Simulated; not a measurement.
A trial structure of AlP was built thus: 4-connected net, two elements alternating (P4_2/ncm, No. 138). The dimensions are guesses.

```yaml
crystal:
  lattice:
    - [7.23705, 0.00000, 0.00000]
    - [0.00000, 7.23705, 0.00000]
    - [0.00000, 0.00000, 6.32049]
  atoms:
    - { symbol: Al, position: [0.64097, 0.85903, 0.93091] }
    - { symbol: Al, position: [0.64097, 0.14097, 0.43091] }
    - { symbol: Al, position: [0.35903, 0.85903, 0.43091] }
    - { symbol: Al, position: [0.35903, 0.14097, 0.93091] }
    - { symbol: Al, position: [0.14097, 0.35903, 0.56909] }
    - { symbol: Al, position: [0.85903, 0.64097, 0.56909] }
    - { symbol: Al, position: [0.14097, 0.64097, 0.06909] }
    - { symbol: Al, position: [0.85903, 0.35903, 0.06909] }
    - { symbol: P, position: [0.64097, 0.85903, 0.56909] }
    - { symbol: P, position: [0.35903, 0.14097, 0.56909] }
    - { symbol: P, position: [0.64097, 0.14097, 0.06909] }
    - { symbol: P, position: [0.35903, 0.85903, 0.06909] }
    - { symbol: P, position: [0.14097, 0.35903, 0.93091] }
    - { symbol: P, position: [0.14097, 0.64097, 0.43091] }
    - { symbol: P, position: [0.85903, 0.35903, 0.43091] }
    - { symbol: P, position: [0.85903, 0.64097, 0.93091] }
```

The calculation used DFT PBE, scalar-relativistic, plane waves, PAW. Cutoff 420 eV, Gaussian smearing, Γ-centred meshes. Cell and atoms relax first on a coarse mesh and then on a converged one. In between, the cell is made exact in the group found at 0.06 Å. The steps can't lower the symmetry of their start. No spin polarisation.

A guess keeps its type if space group and coordination stay and the shape of the cell changes little (axis ratios within about 15 %, angles within 6°); the volume may change.

Task: Does it keep its structure type, or change into something else?

Result: It keeps its type. The symmetry stays P4_2/ncm (No. 138). The volume per atom grows by 19.1 %, from 20.7 to 24.6 Å³. The shortest distance goes from 2.22 Å (Al–P) to 2.37 Å (Al–P). The ratio c/a of the conventional cell changes by a factor of 0.95. Counting neighbours within 15 % of an atom's shortest distance, the start has Al 4, P 4 and the end Al 4, P 4.

The last run used a 4×4×4 mesh for its 16-atom cell and Gaussian smearing of 0.02 eV. A later test with randomly moved atoms came back to the same energy, though modes that don't fit the test's cell weren't probed.

Wall-clock times with 16 atoms in the input, where recorded: PBE single point, 13 s; PBE cell relaxation (2 runs), 69 to 95 s each. They ran on one thread of Intel Xeon Platinum 8488C (Sapphire Rapids). Launch command: `dft run input.yaml --threads 1 --pin off --max-ram 2560MiB --backend cpu --events-out ev --progress --plain --runs-dir out`. Each time covers all that its run computed. The hosts were shared with other jobs. The program was a development build.
